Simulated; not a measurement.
## Energy, volume and coordination in HfGa2Te3

Level of theory: DFT PBE, scalar-relativistic, plane waves, PAW. All cells share a 420 eV cutoff and Γ-centred k meshes spaced at most about 0.3 Å⁻¹ (about 0.25 or finer for metals, 2π included). No spin polarisation.

All energies are static (0 K, no zero-point motion). Rows are sorted by volume; energies count from the lowest form computed. Coordination counts Te atoms around Ga and Hf (those within 1.25 times the shortest such distance or 1.15 times the sum of covalent radii, 1.27 where that leaves under three; a plus sign parts nearer from farther groups; the shortest distance is added where it exceeds 1.18 times the sum of covalent radii).

| row | form | source | atoms | coordination | V (Å³/atom) | gap on mesh (eV) | ΔE (meV/atom) |
| --- | --- | --- | --- | --- | --- | --- | --- |
| 1 | P-4m2 | invented | 6 | Hf 4+4, Ga 5+2 | 24.8 | 0 | 205 |
| 2 | P6/mmm | invented | 6 | Hf 6, Ga 6 | 28.6 | 0 | 690 |
| 3 | P6/mmm | invented | 6 | Hf 12 from 4.1 Å, Ga 6 | 29.2 | 0 | 852 |
| 4 | R-3m | invented | 6 | Hf 6, Ga 3 | 31.5 | 0 | 0 |
| 5 | I4/mmm | invented | 6 | Hf 4, Ga 2 from 3.1 Å | 35.5 | 0 | ? |

The cell of row 5:

```cif
data_structure
_symmetry_space_group_name_H-M 'I4/mmm'
_symmetry_Int_Tables_number 139
_cell_length_a 5.8607
_cell_length_b 5.8607
_cell_length_c 12.3919
_cell_angle_alpha 90.000
_cell_angle_beta 90.000
_cell_angle_gamma 90.000
_cell_volume 425.63
loop_
_atom_site_label
_atom_site_type_symbol
_atom_site_symmetry_multiplicity
_atom_site_Wyckoff_symbol
_atom_site_fract_x
_atom_site_fract_y
_atom_site_fract_z
_atom_site_occupancy
Hf1 Hf 2 b 0.50000 0.50000 0.00000 1
Ga1 Ga 4 d 0.00000 0.50000 0.25000 1
Te1 Te 4 c 0.00000 0.50000 0.00000 1
Te2 Te 2 a 0.00000 0.00000 0.00000 1
```

Problem. Estimate the missing energy, and say where the row ranks.

Solution. 0.75 eV/atom, which puts it above row 2 and below row 3. Counting Te atoms around Ga and Hf, row 5 has Hf 4, Ga 2 from 3.1 Å and the lowest form (row 4) has Hf 6, Ga 3. Row 5 holds Te–Te nets (shortest 2.93 Å); in the lowest form (row 4) the shortest Te–Te distance is 3.97 Å.

An observed structure of this formula, if there is one, may be missing.

These runs have no spin–orbit coupling, which can matter for Hf and Te. Cells relaxed within their symmetry can be saddle points. Some structure types and database cells were kept out of the candidates from the start, so a known form may be missing.
